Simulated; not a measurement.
input.yaml

```yaml
crystal:
  lattice:
    - [0.0, 2.6245551417, 2.6245551417]
    - [2.6245551417, 0.0, 2.6245551417]
    - [2.6245551417, 2.6245551417, 0.0]
  atoms:
    - { symbol: Cu, position: [0.125, 0.125, 0.125] }
    - { symbol: Cu, position: [0.875, 0.875, 0.875] }
hamiltonian:
  xc: r2scan
  pseudopotentials:
    kind: paw
    paw:
      Cu: "pseudopotentials/Cu.paw"
basis:
  ecutwfc: 500
  fft_grid_basis: typed
kpoints:
  mp_grid: { grid: [17, 17, 17], shift: [0, 0, 0] }
magnetization:
  spin_polarized: false
scf:
  occupations: { method: fermi_dirac, width: 0.1 }
```

Terminal output

```
Engine: dft, x86_64-unknown-linux-gnu
Pseudopotentials: kind: paw
Pseudopotential: Cu, paw, valence charge 19, recommended cutoff 500 eV (meta_gga) 
Functional definition: r2SCAN
  parameter k0 = 0.174
  parameter k1 = 0.065
  parameter a1 = 4.9479
  exchange = r2scan_x(k0 = k0, k1 = k1, a1 = a1)
  correlation = r2scan_c
Crystal: 2 atoms, lattice volume = 36.157 Å³
Basis set: ecut = 500 eV, 941 PW (Γ), exchange–correlation on 120×120×120 points (64 copies of the dense FFT grid, shifted against one another)
Bands: 23, of which v1, the nominal top of the filled ones, is band 19 counted from 1 (18 counted from 0)
Symmetry: 48 space group operations
Space group: Fd-3m (ITA 227), of the structure as read, at distance tolerance 3.3e-5 Å
k-points: 165 of 4913
Non-local potential: Cu, projectors of the file, l = 0: 3, l = 1: 2, l = 2: 3, l = 3: 1
PAW form: soft (Blöchl's): semilocal exchange-correlation on the pseudo side does not see the compensation charge
PAW frozen core: Cu, regenerated for the run's functional (the file was generated under x = pbe(κ = 0.804, μ = 0.2195149727645171), c = pbe(β = 0.06672455060314922))
PAW one-centre angular grid: Cu, 590 points (default); XC on 160 Gauss nodes
Initial density: superposition of atomic densities (neutral atoms: chi_scale 0, normalization atom), corrected by the library's trained network
Initial wavefunctions: pseudopotential atomic-orbital guess
Functional: x = r2scan, c = r2scan; τ floored in thin density (d = 2e-4 eV/Å³)
SCF iter   1: F=—  HF=-13260.295410 eV  |F-HF|=—  |Δ(HF+E_count)|=         —  Δρ=4.05e-2  dr2=3.54e-1  dr2_τ=3.36e-3  ethr=1.77e-3  ⟨swp⟩=5.1  Hψ=14390  notcnv=0
SCF iter   2: F=—  HF=-13260.266434 eV  |F-HF|=—  |Δ(HF+E_count)|=   2.90e-2  Δρ=1.87e-2  dr2=5.07e-2  dr2_τ=3.31e-3  ethr=9.32e-4  ⟨swp⟩=2.0  Hψ=7486  notcnv=0
SCF iter   3: F=—  HF=-13260.238878 eV  |F-HF|=—  |Δ(HF+E_count)|=   2.76e-2  Δρ=8.93e-3  dr2=2.43e-2  dr2_τ=9.38e-5  ethr=1.34e-4  ⟨swp⟩=2.0  Hψ=7055  notcnv=0
SCF iter   4: F=—  HF=-13260.232845 eV  |F-HF|=—  |Δ(HF+E_count)|=   6.03e-3  Δρ=1.37e-3  dr2=9.46e-4  dr2_τ=1.61e-5  ethr=6.39e-5  ⟨swp⟩=1.2  Hψ=4885  notcnv=0
SCF iter   5: F=—  HF=-13260.233636 eV  |F-HF|=—  |Δ(HF+E_count)|=   7.91e-4  Δρ=7.91e-4  dr2=3.82e-4  dr2_τ=1.95e-6  ethr=2.49e-6  ⟨swp⟩=2.0  Hψ=5590  notcnv=0
SCF iter   6: F=—  HF=-13260.233628 eV  |F-HF|=—  |Δ(HF+E_count)|=   7.73e-6  Δρ=3.49e-4  dr2=5.18e-5  dr2_τ=1.11e-7  ethr=1.01e-6  ⟨swp⟩=2.6  Hψ=5376  notcnv=0
SCF iter   7: F=—  HF=-13260.233624 eV  |F-HF|=—  |Δ(HF+E_count)|=   4.13e-6  Δρ=4.25e-5  dr2=6.08e-7  dr2_τ=1.62e-8  ethr=1.36e-7  ⟨swp⟩=2.0  Hψ=5388  notcnv=0
SCF iter   8: F=-13260.233624 eV  HF=-13260.233624 eV  |F-HF|=1.09e-8  |Δ(HF+E_count)|=   4.98e-7  Δρ=1.25e-5  dr2=3.70e-8  dr2_τ=5.26e-10  ethr=2.63e-10  ⟨swp⟩=3.0  Hψ=9272  notcnv=0
SCF 1 converged in 8 iterations: F = -13260.233624 eV  dr2 = 3.70e-8
SCF converged after 8 iterations
Free energy (F): -13260.233624 eV
Harris-Foulkes:  -13260.233624 eV  (|F-HF|=1.09e-8)
Internal energy: -13260.208944 eV  (E = F + TS)
E sigma→0 (E₀):  -13260.221284 eV
Entropy (-TS):   -0.024680 eV (-12.340 meV/atom)
Fermi energy:    9.113955 eV
--- Per-component energies (eV) ---
  E_band       = -1037.137540
  E_kinetic    = 599.339819
  E_local      = -10378.246037  (includes V_loc(G=0)·N_el)
  E_nonlocal   = 798.958085
  E_hartree    = 4582.980060
  E_xc         = -163.934944
  E_vxc        = -244.102846  (∫ρ·V_xc dr)
  E_paw        = -3364.077744  (= ΣΔE_a)
  E_vpaw       = -996.845969  (= ΣTr[D̂ρ^β])
  E_aug_tail   = 0.000290  (compensation charges beyond the density's cutoff)
  E_vtau       = 17.779988  (kinetic-family band-sum trace: ∫τ·v_τ [+ j·A + Jᵃ·Aᵃ] dr)
  E_ewald      = -5334.626256
  E_core_change = -0.602216  (= ΣΔE_core)
  E_smearing   = -0.024680  (= −TS)
  E_closure    = 0.000000  (closes the sum)
  Σ components = -13260.233624   (vs F -13260.233624, Δ=0.00e0)
```

Launched by

```sh
dft run input.yaml --threads 1 --pin off --max-ram 3584MiB --backend cpu --events-out ev --progress --plain --runs-dir out
```

On 1 thread of Intel(R) Xeon(R) Platinum 8259CL CPU @ 2.50GHz (Skylake/Cascade Lake) (shared host) this took about 13 s of wall time and 13 s of CPU time.
